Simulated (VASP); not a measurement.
# WS₂: electric field gradients

WS₂, P6_3/mmc (no. 194), 6 atoms in the cell. LDA, electric field gradients; PAW potentials W_sv, S (LDA set).

## Input

INCAR:
```
SYSTEM = WS2
GGA = CA
PREC = Accurate
ENCUT = 650
EDIFF = 1E-8
LREAL = .False.
LASPH = .True.
ALGO = Normal
NELM = 120
LWAVE = .False.
LCHARG = .False.
ISMEAR = 0
SIGMA = 0.02
LEFG = .True.
QUAD_EFG = 0 -67.8
KPAR = 4
```

KPOINTS:
```
Automatic mesh
0
Gamma
  17 17 4
  0 0 0
```

POSCAR:
```
WS2
1.0
    3.1800000000      0.0000000000      0.0000000000
   -1.5900000000      2.7539607840      0.0000000000
    0.0000000000      0.0000000000     12.5000000000
W S
2 4
Direct
    0.6666666667      0.3333333333      0.7500000000
    0.3333333333      0.6666666667      0.2500000000
    0.6666666667      0.3333333333      0.3750000000
    0.3333333333      0.6666666667      0.8750000000
    0.6666666667      0.3333333333      0.1250000000
    0.3333333333      0.6666666667      0.6250000000
```

Commands:
```
cat potpaw_LDA.64/W_sv/POTCAR potpaw_LDA.64/S/POTCAR > POTCAR
mpirun -np 4 vasp_std > vasp.out
```

## Result

Field gradients:

| Atoms | Vzz (V/Å²) | Cq (MHz) | Asymmetry |
|---|---|---|---|
| W1, W2 | -163.25 | – | 0.00 |
| S1, S2, S3, S4 | -47.73 | 7.83 | 0.00 |

Isotopes: S-33.

Limits: Spin-orbit coupling is left out, which can matter next to heavy atoms.

VASP 6.6.1 took 134 s on 4 cores (AMD EPYC 7R13 (Zen 3)), a shared host.
